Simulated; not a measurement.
**How far is PAW off for P2W?**

```yaml
crystal:
  lattice:
    - [0.00000, 2.93112, 2.93112]
    - [2.93112, 0.00000, 2.93112]
    - [2.93112, 2.93112, 0.00000]
  atoms:
    - { symbol: W, position: [0.00000, 0.00000, 0.00000] }
    - { symbol: P, position: [0.25000, 0.25000, 0.25000] }
    - { symbol: P, position: [0.75000, 0.75000, 0.75000] }
```

Atom numbers follow the list: W1, P2, P3.

The cell was built from the fluorite type and relaxed in the same program, and has space group Fm-3m; it needn't be a known or the stable phase.

No spin–orbit coupling, which matters for the heavy atoms here.

Methods: DFT, PBE, PAW with the program's default frozen-core files, scalar-relativistic; DFT, PBE, all-electron PAW with datasets made for the crystal, scalar-relativistic; DFT, PBE, all-electron LAPW, scalar-relativistic.

For PAW: a Γ-centred 12×12×12 k mesh, Fermi–Dirac smearing of 0.03 eV, cutoff 420 eV, no spin polarisation. The crystal-made all-electron datasets (AE datasets) take a cutoff of 300 eV at this cell. LAPW targets a basis error of 1 meV/atom. The runs share mesh, smearing and spin set-up. Plane-wave (PAW) pressures include the program's estimate of the Pulay term.

Stress and pressure are positive in compression.

Levels count from the Fermi level.

```json
{"quantity": "pressure (GPa)", "PAW": "0.03", "AE datasets": "0.04", "LAPW": "0.04"}
{"quantity": "highest filled level at Γ (eV)", "PAW": "-1.032", "AE datasets": "-1.033", "LAPW": "-1.033"}
{"quantity": "lowest empty level at Γ (eV)", "PAW": "1.421", "AE datasets": "1.421", "LAPW": "1.421"}
{"quantity": "highest filled level at X (eV)", "PAW": "-1.316", "AE datasets": "-1.317", "LAPW": "-1.317"}
{"quantity": "lowest empty level at X (eV)", "PAW": "0.365", "AE datasets": "0.365", "LAPW": "0.365"}
{"quantity": "highest filled level at U (eV)", "PAW": "-0.118", "AE datasets": "-0.118", "LAPW": "-0.118"}
{"quantity": "lowest empty level at U (eV)", "PAW": "0.602", "AE datasets": "0.602", "LAPW": "0.602"}
```

PAW's pressure differs from the LAPW value by about 0.01 GPa or less. Datasets made for the crystal and LAPW share parts of one code, so their agreement isn't an independent check.

Cost: 3 timed runs behind this (inputs of 3 atoms) took 24 to 40 s of wall time each, on one thread (processor not recorded). The program was a development build.
